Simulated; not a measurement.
## Cs$_{2}$IrRhF$_{6}$: reading a single point

```yaml
crystal:
  lattice:
    - [3.19996, 5.53865, -0.00735]
    - [-3.18176, 5.52814, 0.00873]
    - [-0.01291, 0.00064, 5.15269]
  atoms:
    - { symbol: Ir, position: [0.00484, 0.97474, 0.53041] }
    - { symbol: Cs, position: [0.67472, 0.66552, 0.25849] }
    - { symbol: Cs, position: [0.33568, 0.32207, 0.81650] }
    - { symbol: F, position: [0.15260, 0.13963, 0.25708] }
    - { symbol: F, position: [0.67825, 0.16349, 0.34308] }
    - { symbol: F, position: [0.16374, 0.68820, 0.32034] }
    - { symbol: F, position: [0.31271, 0.83341, 0.71246] }
    - { symbol: F, position: [0.86061, 0.75758, 0.68273] }
    - { symbol: F, position: [0.80854, 0.33609, 0.67628] }
    - { symbol: Rh, position: [0.04379, 0.96823, 0.99416] }
```

The numbers come from plane-wave PAW DFT: PBE, no spin polarisation, 420 eV, 3×3×4 (shifted by 0.5, 0.5, 0.5 steps) k points, fermi-dirac occupations (width 0.1 eV). Nothing was relaxed. The cell carries a charge of -2 e on a uniform background.

(1) Metal or insulator?

(2) Give the Bader charges.

(3) Which atom feels the largest force, and which way?

(4) Describe some of the short contacts.

Origin: a cell with a point defect, so it need not be a known compound. Caveats: many states at the Fermi level without spin polarisation, so a magnetic state may lie lower; the k mesh is coarse if the cell is a metal; atoms or cell far from equilibrium; charged cell with a uniform background; the gap is not wide against the smearing.

Results:

(1) Counting bands on this mesh leaves a gap of 0.17 eV, but it is narrow, so a finer mesh and a narrower smearing would have to settle it.

(2) Bader charges in e: Cs +0.77, Ir +1.07, Rh +0.07, F -0.83 to -0.73. In the mean Ir gives up most and F takes most.

(3) The largest is on F7: 4.38 eV/Å, components (3.69, 2.12, -1.04). It makes 137° with the line to a nearest neighbour, Ir1 at 1.94 Å, pointing away from it.

(4) Ir–F at 1.92 Å: least valence density 0.91 e/Å³ and ELF 0.16 there. F–Rh at 2.07 Å: least valence density 0.59 e/Å³ and ELF 0.10 there. Rh–Ir at 2.40 Å: least valence density 0.71 e/Å³ and ELF 0.26 there. These are pseudo-fields; inside the PAW spheres they differ from the all-electron ones.

The run behind this (10 atoms in its input) needed 83 s of wall time on 2 threads (processor not recorded). Launch command: `dft run input.yaml --threads 2 --pin off --max-ram 2560MiB --backend cpu --events-out ev --progress --plain --runs-dir out`. The program was a development build.
